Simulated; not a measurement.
Level of theory: DFT PBE, scalar-relativistic, plane waves, PAW. All cells share a 420 eV cutoff and Γ-centred k meshes spaced at most about 0.3 Å⁻¹ (about 0.25 or finer for metals, 2π included). No spin polarisation.

These are static total energies at zero pressure.

Compare these two cells of Hf₄H₃, each relaxed at this level.

1. Space group P-42m (No. 111), tetragonal, a = 4.597 Å, c = 4.690 Å. Hf is surrounded by 3 H at 2.00–2.07 Å and 10 Hf at 3.17–3.33 Å; around H on its first site lie 4 Hf at 2.07 Å and 2 H at 2.34 Å; around H on its second site lie 4 Hf at 2.01 Å and 2 H at 2.34 Å; H on its third site has 4 Hf at 2.00 Å.

2. Space group I4/mmm (No. 139), tetragonal, a = 4.481 Å, c = 9.288 Å. Hf on a site of symmetry 4mm has 5 H at 2.24–2.34 Å and 12 Hf at 3.17–3.24 Å; Hf on a site of symmetry mmm is surrounded by 4 H at 2.24–2.32 Å and 12 Hf at 3.17–3.24 Å; H on a site of symmetry -4m2 is surrounded by 6 Hf at 2.24–2.32 Å; H on a site of symmetry 4/mmm is surrounded by 6 Hf at 2.24–2.34 Å.

**Question.** Which would you expect to be lower, and how large is the difference?

**Answer.** Cell 1 is lower, by 117 meV/atom. Cell 1 has space group P-42m (No. 111), 14.2 Å³/atom and no gap on its mesh; cell 2 has space group I4/mmm (No. 139), 13.3 Å³/atom and no gap. Counting H atoms around Hf (those within 1.25 times the shortest such distance or 1.15 times the sum of covalent radii, 1.27 where that leaves under three; a slash parts the counts of unlike sites), cell 1 has Hf 3 and cell 2 has Hf 4/5. The lower one is the more open, so pressure narrows the difference. Both come from invented guesses.

These runs have no spin–orbit coupling, which can matter for Hf. With hydrogen, zero-point motion can shift such differences by 10 meV/atom or more. Cells relaxed within their symmetry can be saddle points.
